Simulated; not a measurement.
# Band structure of In

```xyz
1
Lattice="0.0000 2.3956 2.3956 2.3956 0.0000 2.3956 2.3956 2.3956 0.0000" Properties=species:S:1:pos:R:3 pbc="T T T"
In    0.0000    0.0000    0.0000
```

The cell was built from the fcc type and relaxed in the same program, and has space group Fm-3m; it needn't be a known or the stable phase.

No spin–orbit coupling, which matters for the heavy atoms here.

The calculation used an electronic-structure code, DFT, r2SCAN, all-electron LAPW, scalar-relativistic.

Numerical set-up: a Γ-centred 15×15×15 k mesh, Fermi–Dirac smearing of 0.05 eV, basis error target 0.5 meV/atom, no spin polarisation.

Points in fractions of the reciprocal vectors of this cell: Γ (0, 0, 0), X (0.5, 0, 0.5), U (0.625, 0.25, 0.625), K (0.375, 0.375, 0.75), L (0.5, 0.5, 0.5), W (0.5, 0.25, 0.75). The path joins them by straight lines in the order Γ–X–U–K–Γ–L–W–X; legs that retrace an earlier one aren't tabulated. Energies are in eV from the Fermi level.

Question: List the levels at Γ between -14 and 7.5 eV.

Answer: -9.66.

Question: List the levels at X between -14 and 7.5 eV.

Answer: -2.25, -2.12, 4.15 (×2).

Question: List the levels at L between -14 and 7.5 eV.

Answer: -4.43, -3.34.

Question: What is the band gap?

Answer: none: with an odd electron count and no spin polarisation the bands can't all be full, a metal in this set-up (spin order or a larger cell could open a gap).

The run behind this needed 4.9 s of wall time on one thread (processor not recorded). The program was a development build.
